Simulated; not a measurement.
Trial structure of HoSi2O, not yet relaxed:

```cif
data_structure
_symmetry_space_group_name_H-M 'P 1'
_symmetry_Int_Tables_number 1
_cell_length_a 3.5093
_cell_length_b 3.5093
_cell_length_c 8.9694
_cell_angle_alpha 90.000
_cell_angle_beta 90.000
_cell_angle_gamma 90.000
_cell_volume 110.46
loop_
_atom_site_label
_atom_site_type_symbol
_atom_site_fract_x
_atom_site_fract_y
_atom_site_fract_z
_atom_site_occupancy
Ho1 Ho 0.00000 0.50000 0.76322 1
Ho2 Ho 0.50000 0.00000 0.23678 1
Si1 Si 0.00000 0.00000 0.00000 1
Si2 Si 0.50000 0.50000 0.00000 1
Si3 Si 0.00000 0.50000 0.34199 1
Si4 Si 0.50000 0.00000 0.65801 1
O1 O 0.50000 0.50000 0.50000 1
O2 O 0.00000 0.00000 0.50000 1
```

Theory: DFT PBE, scalar-relativistic, plane waves, PAW, and for the lanthanide a 4f-in-core norm-conserving potential. Plane waves to 690 eV, a k mesh through Γ of 6×6×2 on the computed 8-atom cell and Gaussian smearing (0.10 eV); no spin polarisation.

Energies over the elements count from the elements' standard structures at the same level (O₂ as a molecule), with no fitted energy shifts.

Question: How far from equilibrium is it?

Answer: The pressure is 19.2 GPa (the mean over three directions, positive in compression), the largest force is 4.27 eV/Å, and the energy is −0.20 eV/atom against the elements. The shortest distance is 2.26 Å.

Question: Is it a good guess?

Answer: A rough one: relaxing gains about 0.43 eV/atom (the start's value is from the coarse mesh, so the gain is rough) in 18 ionic steps and ends at −0.63 eV/atom on the finer mesh. The symmetry stays P4/nmm (No. 129). The volume per atom grows by 18.5 %, from 13.8 to 16.4 Å³. The shortest distance goes from 2.26 Å (Si–O) to 2.04 Å (Si–O). The ratio c/a of the conventional cell changes by a factor of 1.23. Conventional cell: a = 3.463 Å, c = 10.913 Å. Ho is surrounded by 4 Si at 2.95 Å, 4 Si at 3.16 Å, 4 Ho at 3.46 Å and 4 O at 3.52 Å; Si on a site of symmetry -4m2 has 4 Si at 2.45 Å and 4 Ho at 2.95 Å; O is surrounded by 4 Si at 2.04 Å, 4 O at 2.45 Å, 4 O at 3.46 Å and 4 Ho at 3.52 Å; 1 more site not described.

The last run used a 12×12×4 mesh (in the run's order of axes) for its 8-atom cell and Gaussian smearing of 0.10 eV. The relaxation can't lower the symmetry of the start, and the grade says only how near the guess is to its own end. Symmetry constrained the relaxation, so the result can be a saddle point. Another cell of HoSi2O relaxed alike, in P6/mmm, lies 132 meV/atom lower, so this cell isn't the stable form at this level.

The lanthanide is trivalent by construction, without f bands, f moments or other valences. The reference runs of the other elements, and any phases without the lanthanide, used 420 eV, which shifts energies against them by under 10 meV/atom. The lanthanide's reference is the lowest of its hcp, dhcp and fcc cells.

Wall time of the runs, where recorded: PBE single point (8 atoms), 9.3 s; PBE cell relaxation (3 runs, 4 to 8 atoms), 65 s to 3.5 min each. They ran on one thread of Arm Neoverse V2. Launch command: `dft run input.yaml --threads 1 --pin off --max-ram 2560MiB --backend cpu --events-out ev --progress --plain --runs-dir out`. Each time covers all that its run computed. The hosts were shared, so the times are rough. The program was a development build.
